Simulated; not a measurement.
**Candidate structures of GeF2**

These are results of an electronic-structure code, DFT, PBE, all-electron LAPW, scalar-relativistic, not measurements.

Each cell is taken as listed (from a database or a relaxation; residual pressures are under 0.6 GPa and forces under 0.08 eV/Å), on meshes of about 0.2 Å⁻¹ spacing; energies are extrapolated to zero smearing, with no zero-point or thermal terms. Other structures, the observed one among them, may be missing from this set and lie lower. No run is spin-polarised.

**Question.** Order the structures by energy per atom, lowest first, and give the differences.
A.
```
Ge F
1.0
     0.00000    2.77039    2.77039
     2.77039    0.00000    2.77039
     2.77039    2.77039    0.00000
Ge F
1 2
Cartesian
  0.0000 0.0000 0.0000
  1.3852 1.3852 1.3852
  4.1556 4.1556 4.1556
```
(fluorite type, relaxed by us; 11×11×11 mesh on the primitive cell, smearing 0.03 eV, P = 0.0 GPa)
B.
Space group P-3m1 (No. 164). a = 3.593 Å, b = 3.593 Å, c = 5.052 Å, α = 90.00°, β = 90.00°, γ = 120.00°
| atom | site | symmetry | x | y | z |
| --- | --- | --- | --- | --- | --- |
| Ge | 1a | -3m. | 0.0000 | 0.0000 | 0.0000 |
| F | 2d | 3m. | 0.3333 | 0.6667 | 0.1933 |
(CdI2 type, relaxed by us; 16×16×9 mesh on the primitive cell, smearing 0.05 eV, P = 0.0 GPa)

**Answer.** A (0 meV/atom), B (53 meV/atom).

Run times: of two timed runs behind this (inputs of 3 atoms), the shorter needed 21 s of wall time and the longer 1.7 min, on one thread (processor not recorded). Launch command: `dft run input.yaml --threads 1 --pin off --max-ram 3072MiB --backend cpu --events-out ev --progress --plain --runs-dir out`. The program was a development build.
